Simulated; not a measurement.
## NiSb in the rocksalt structure

Computed with an electronic-structure code (plane waves, PAW, 420 eV cutoff): PBE, scalar-relativistic, collinear spin, 12×12×12 k-mesh, Gaussian smearing of 0.05 eV. The datasets are the program's generated set soft_2.

```
Ni Sb
1.0
     0.00000    2.63374    2.63374
     2.63374    0.00000    2.63374
     2.63374    2.63374    0.00000
Ni Sb
1 1
Direct
  0.50000 0.50000 0.50000
  0.00000 0.00000 0.00000
```

This is a trial structure; measured cells of the compound in the Crystallography Open Database are in space group P63/mmc.

Magnetic state: non-magnetic, site spin moments none.

The geometry was relaxed with PBE and stays fixed; the gap of the first row includes a band path, the others are on their meshes. A negative pressure means that the level wants a smaller cell.

```
level    k-mesh  gap (eV)  P (GPa)  rough cost (core-min)
  PBE  12×12×12     metal      0.0                      –
```

(1) Give the gap and the pressure for PBEsol (12×12×12).

(2) Give the gap and the pressure for r²SCAN (12×12×12, 500 eV).

(3) Give the gap and the pressure for PBE with spin–orbit coupling, moments started along [001] (12×12×12).

(4) And under LDA (12×12×12): gap, pressure?

Answers:

(1) Gap zero (metallic), pressure -5.2 GPa.

(2) Gap zero (metallic), pressure -2.6 GPa; cost about 70 core-seconds.

(3) Gap zero (metallic), pressure 0.0 GPa; cost roughly 2.3 core-minutes.

(4) Gap zero (metallic), pressure -8.3 GPa.

**Reading the ladder.**

To first order a pressure P at this geometry moves the equilibrium volume by ΔV/V ≈ P/B0, with B0 = 104 GPa from PBE's equation of state: r²SCAN −2.59/103.7 = −2.5 %, about 17.8 Å³/atom; PBEsol −5.15/103.7 = −5.0 %, about 17.4 Å³/atom; LDA −8.26/103.7 = −8.0 %, about 16.8 Å³/atom (from 18.27). These are estimates, not relaxations, and those over 6 % overshoot where the cell shrinks, since it stiffens.

The pressures rise from LDA over PBEsol to PBE. The gradient terms favour an uneven density and so weaken the binding; PBEsol's are smaller than PBE's, and LDA has none.

Pressures are a third of the stress tensor's trace; costs are rough, on shared cores (Arm Neoverse V2).
